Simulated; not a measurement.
All numbers below come from DFT PBE, scalar-relativistic, plane waves, PAW. Settings: cutoff 420 eV, Γ-centred meshes spaced at most about 0.3 Å⁻¹, and about 0.25 Å⁻¹ or finer for metals (2π included), Gaussian smearing. No spin polarisation.

Formation energies are uncorrected and refer to the elements' standard structures at the same level.

Temperature and zero-point effects are left out. Only the structures computed here compete, so a lower one can exist. Weakly bound directions are ill-defined at this level, which has no dispersion term. The reference forms of As and Se are held partly by dispersion forces, which this level lacks.

A search for As2Se gave 16 distinct relaxed structures, 1 of them from databases. Coordination counts Se atoms around As (those within 1.25 times the shortest such distance or 1.15 times the sum of covalent radii, 1.27 where that leaves under three; a plus sign parts nearer from farther groups). Cells relaxed within their symmetry can be saddle points.

Task: Which structure of As2Se came out lowest?

Result: The one with space group P-3m1 (No. 164), reached from: a cell proposed by chemical analogy. It has a = 3.786 Å, c = 17.473 Å, 24.1 Å³/atom, no gap on the mesh. As on its first site is surrounded by 3 As at 2.55 Å; around As on its second site lie 3 As at 2.55 Å; As on its third site is surrounded by 3 Se at 2.63 Å and 3 Se at 2.81 Å; around Se on a site of symmetry 3m lie 3 As at 2.63 Å; 1 more site not described. Its energy over the elements is −0.06 eV/atom. A negative formation energy is needed for stability but isn't enough: competing phases decide. It is an invented cell; the lowest one relaxed from a database has space group I4_1/amd (No. 141) and lies 134 meV/atom higher.

Space group P-3m1 (No. 164). a = 3.786 Å, b = 3.786 Å, c = 17.473 Å, α = 90.00°, β = 90.00°, γ = 120.00°
| atom | site | symmetry | x | y | z |
| --- | --- | --- | --- | --- | --- |
| As | 2c | 3m. | 0.0000 | 0.0000 | 0.6422 |
| As | 2d | 3m. | 0.6667 | 0.3333 | 0.5669 |
| As | 2d | 3m. | 0.6667 | 0.3333 | 0.8989 |
| Se | 2d | 3m. | 0.3333 | 0.6667 | 0.8147 |
| Se | 1a | -3m. | 0.0000 | 0.0000 | 0.0000 |

Task: How much higher is the P-4m2 structure with 23.1 Å³/atom and coordination As 2 (reached from: AgI2 type (P-4m2))?

Result: 0.34 eV/atom. It has no gap on its mesh.

Task: How much higher is the C2/m structure with 22.1 Å³/atom and coordination As 2+1 (reached from: TeSe2 type (C2), changed on relaxing)?

Result: 137 meV/atom. It has no gap on its mesh. It holds As–As nets (shortest 2.57 Å).

Some candidate types were left out of the draw beforehand, so a known form may be missing.
